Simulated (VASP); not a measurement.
Input and output of a VASP r²SCAN single-point calculation on AlP (strained zincblende)

INCAR

```
ENCUT = 520
ISIF = 2
LREAL = .FALSE.
LCHARG = .FALSE.
NBANDS = 11
PREC = Accurate
METAGGA = R2SCAN
NSW = 0
LWAVE = .FALSE.
ISMEAR = 0
LASPH = .TRUE.
SIGMA = 0.01
EDIFF = 1E-7
IBRION = -1
ALGO = Normal
NELM = 120
```

KPOINTS

```
KPOINTS created by Atomic Simulation Environment
0
Gamma
8 8 8
0 0 0
```

KPOINTS_OPT

```
special points
6
Reciprocal
0.0000000000 0.0000000000 0.0000000000 1
-0.5000000000 -0.5000000000 0.0000000000 1
-0.3750000000 -0.3750000000 0.2500000000 1
-0.3750000000 0.0000000000 0.3750000000 1
0.0000000000 0.0000000000 0.5000000000 1
-0.5000000000 -0.2500000000 0.2500000000 1
```

POSCAR

```
Al P
 1.0000000000000000
     0.0000000000000000    2.7814417687000002    2.6974392010999999
     2.7814417687000002    0.0000000000000000    2.6974392010999999
     2.7814417687000002    2.7814417687000002    0.0000000000000000
 Al  P
   1   1
Cartesian
  0.0000000000000000  0.0000000000000000  0.0000000000000000
  1.3907208843500001  1.3907208843500001  1.3487196005500002
```

VASP ran with the recommended PBE PAW datasets (8 valence electrons in the cell).

Command

```
mpirun -np 1 vasp_std
```

From OUTCAR

```
k-points           NKPTS =     59   k-points in BZ     NKDIM =     59   number of bands    NBANDS=     11

   NELECT =       8.0000    total number of electrons

   dimension x,y,z NGX =    30 NGY =   30 NGZ =   30
   dimension x,y,z NGXF=    60 NGYF=   60 NGZF=   60

  energy-cutoff  :      520.00
  volume of cell :       41.74
      direct lattice vectors                 reciprocal lattice vectors
     0.000000000  2.781441769  2.697439201    -0.179762886  0.179762886  0.185360990
     2.781441769  0.000000000  2.697439201     0.179762886 -0.179762886  0.185360990
     2.781441769  2.781441769  0.000000000     0.179762886  0.179762886 -0.185360990

 k-points in reciprocal lattice and weights: KPOINTS created by Atomic Simulation Env
   0.00000000  0.00000000  0.00000000       0.002
   0.12500000  0.00000000  0.00000000       0.016
   0.25000000  0.00000000  0.00000000       0.016
   0.37500000  0.00000000  0.00000000       0.016
   0.50000000  0.00000000  0.00000000       0.008
   0.12500000  0.12500000  0.00000000       0.004
   0.25000000  0.12500000  0.00000000       0.016
   0.37500000  0.12500000  0.00000000       0.016
   ...

 E-fermi :   4.3585

 k-point     1 :       0.0000    0.0000    0.0000
  band No.  band energies     occupation
      1      -7.6626      2.00000
      2       4.1317      2.00000
      3       4.1317      2.00000
      4       4.2769      2.00000
      5       7.9425      0.00000
      6       9.0924      0.00000
      7       9.1360      0.00000
      8       9.1360      0.00000
      9      13.1809      0.00000
     10      13.7256      0.00000
     11      15.1842      0.00000

 k-point     2 :       0.1250    0.0000    0.0000
  band No.  band energies     occupation
      1      -7.4877      2.00000
      2       2.9733      2.00000
      3       3.9684      2.00000
      4       4.0964      2.00000
      5       8.3169      0.00000
      6       9.3899      0.00000
      7       9.4162      0.00000
      8       9.7008      0.00000
      9      12.7712      0.00000
     10      13.1928      0.00000
     11      15.8185      0.00000

 k-point     3 :       0.2500    0.0000    0.0000
  band No.  band energies     occupation
      1      -6.9971      2.00000
      2       1.0019      2.00000
      3       3.6408      2.00000
      4       3.8246      2.00000
      5       7.9089      0.00000
      6       9.6551      0.00000
      7       9.7987      0.00000
      8      11.6063      0.00000
      9      12.9363      0.00000
     10      13.0408      0.00000
     11      15.2600      0.00000

 k-point     4 :       0.3750    0.0000    0.0000
  band No.  band energies     occupation
      1      -6.3440      2.00000
      2      -0.6631      2.00000
      3       3.3753      2.00000
      4       3.6068      2.00000
      5       7.5182      0.00000
      6       9.4116      0.00000
      7       9.6896      0.00000
      8      12.9274      0.00000
      9      14.3165      0.00000
     10      14.5192      0.00000
     11      15.5207      0.00000

 k-point     5 :       0.5000    0.0000    0.0000
  band No.  band energies     occupation
      1      -5.9793      2.00000
      2      -1.3785      2.00000
      3       3.2781      2.00000
      4       3.5276      2.00000
      5       7.3766      0.00000
      6       9.2592      0.00000
      7       9.5627      0.00000
      8      13.0586      0.00000
      9      16.0785      0.00000
     10      16.4418      0.00000
     11      16.6210      0.00000

 k-point     6 :       0.1250    0.1250    0.0000
  band No.  band energies     occupation
      1      -7.4204      2.00000
      2       3.1744      2.00000
      3       3.6399      2.00000
      4       3.6399      2.00000
      5       8.4444      0.00000
      6       9.0317      0.00000
      7       9.9425      0.00000
      8       9.9425      0.00000
      9      12.4250      0.00000
     10      13.5013      0.00000
     11      16.3402      0.00000

 k-point     7 :       0.2500    0.1250    0.0000
  band No.  band energies     occupation
      1      -7.0249      2.00000
      2       1.5749      2.00000
      3       3.2453      2.00000
      4       3.4415      2.00000
      5       8.2044      0.00000
      6       9.3796      0.00000
      7      10.4981      0.00000
      8      10.5166      0.00000
      9      12.7213      0.00000
     10      13.8305      0.00000
     11      16.4509      0.00000

 k-point     8 :       0.3750    0.1250    0.0000
  band No.  band energies     occupation
      1      -6.4062      2.00000
      2      -0.1329      2.00000
      3       3.0075      2.00000
      4       3.0688      2.00000
      5       7.9726      0.00000
      6       9.6760      0.00000
      7      10.3160      0.00000
      8      10.9585      0.00000
      9      14.4014      0.00000
     10      15.2152      0.00000
     11      16.1794      0.00000

 k-point     9 :       0.5000    0.1250    0.0000
  band No.  band energies     occupation
      1      -5.8998      2.00000
      2      -1.1701      2.00000
      3       2.7255      2.00000
      4       3.0062      2.00000
      5       7.8556      0.00000
      6       9.4811      0.00000
      7       9.9370      0.00000
      8      12.6401      0.00000
      9      14.7851      0.00000
     10      16.3962      0.00000
     11      17.4905      0.00000

 k-point    10 :      -0.3750    0.1250    0.0000
  band No.  band energies     occupation
      1      -6.0455      2.00000
      2      -0.9039      2.00000
      3       2.5737      2.00000
      4       3.2340      2.00000
      5       8.0319      0.00000
      6       9.5353      0.00000
      7       9.7919      0.00000
      8      13.0177      0.00000
      9      14.0219      0.00000
     10      15.4929      0.00000
     11      16.9296      0.00000

 k-point    11 :      -0.2500    0.1250    0.0000
  band No.  band energies     occupation
      1      -6.6595      2.00000
      2       0.4378      2.00000
      3       2.7061      2.00000
      4       3.6100      2.00000
      5       8.4486      0.00000
      6       9.8002      0.00000
      7       9.8411      0.00000
      8      11.5187      0.00000
      9      12.2298      0.00000
     10      15.0748      0.00000
     11      16.4745      0.00000

 k-point    12 :      -0.1250    0.1250    0.0000
  band No.  band energies     occupation
      1      -7.2138      2.00000
      2       2.0160      2.00000
      3       3.2709      2.00000
      4       3.9463      2.00000
      5       8.7876      0.00000
      6       9.4111      0.00000
      7       9.5682      0.00000
      8      10.6481      0.00000
      9      11.9248      0.00000
     10      13.5050      0.00000
     11      16.8738      0.00000

 k-point    13 :       0.2500    0.2500    0.0000
  band No.  band energies     occupation
      1      -6.7357      2.00000
      2       1.3860      2.00000
      3       2.7775      2.00000
      4       2.7775      2.00000
      5       7.3245      0.00000
      6       8.6907      0.00000
      7      11.7269      0.00000
      8      11.7269      0.00000
      9      12.9315      0.00000
     10      14.4566      0.00000
     11      18.7980      0.00000

 k-point    14 :       0.3750    0.2500    0.0000
  band No.  band energies     occupation
      1      -6.2043      2.00000
      2       0.2419      2.00000
      3       2.2616      2.00000
      4       2.4917      2.00000
      5       7.2175      0.00000
      6       8.4645      0.00000
      7      11.7949      0.00000
      8      12.0780      0.00000
      9      15.0206      0.00000
     10      15.7115      0.00000
     11      18.0857      0.00000

 k-point    15 :       0.5000    0.2500    0.0000
  band No.  band energies     occupation
      1      -5.6758      2.00000
      2      -0.7267      2.00000
      3       1.5900      2.00000
      4       2.4790      2.00000
      5       7.2380      0.00000
      6       9.7172      0.00000
      7      11.6232      0.00000
      8      11.6650      0.00000
      9      15.7593      0.00000
     10      16.4445      0.00000
     11      18.2787      0.00000

 k-point    16 :      -0.3750    0.2500    0.0000
  band No.  band energies     occupation
      1      -5.6236      2.00000
      2      -0.8126      2.00000
      3       1.1923      2.00000
      4       2.7400      2.00000
      5       7.5442      0.00000
      6      10.7944      0.00000
      7      11.2766      0.00000
      8      12.2711      0.00000
      9      13.9005      0.00000
     10      14.1627      0.00000
     11      18.7274      0.00000

 ...

  Total       -0.6108926     -0.6108926     -0.0735753      0.0000000      0.0000000     -0.0000000
  in kB      -23.4505924    -23.4505924     -2.8243652      0.0000000      0.0000000     -0.0000000
  external PRESSURE =     -16.5751834 kB  Pullay stress =       0.0000000 kB

 POSITION                                       TOTAL-FORCE (eV/Angst)
 -----------------------------------------------------------------------------------
      0.00000      0.00000      0.00000         0.000000      0.000000     -0.000000
      1.39072      1.39072      1.34872        -0.000000     -0.000000      0.000000
 -----------------------------------------------------------------------------------
    total drift:                                0.000005      0.000005      0.000003

  FREE ENERGIE OF THE ION-ELECTRON SYSTEM (eV)
  ---------------------------------------------------
  free  energy   TOTEN  =       -17.1999951186 eV

  energy  without entropy=      -17.1999951186  energy(sigma->0) =      -17.19999512
```

```json
{"gap between bands v and c": "1.75 eV", "least direct gap": "3.67 eV", "pressure": "-1.7 GPa"}
```

Band v is the last that the valence electrons fill when counted band by band, and c is the next.

The run took about 1.9 min on one core of a shared host (Intel Xeon Platinum 8488C) and held 0.18 GiB at most.
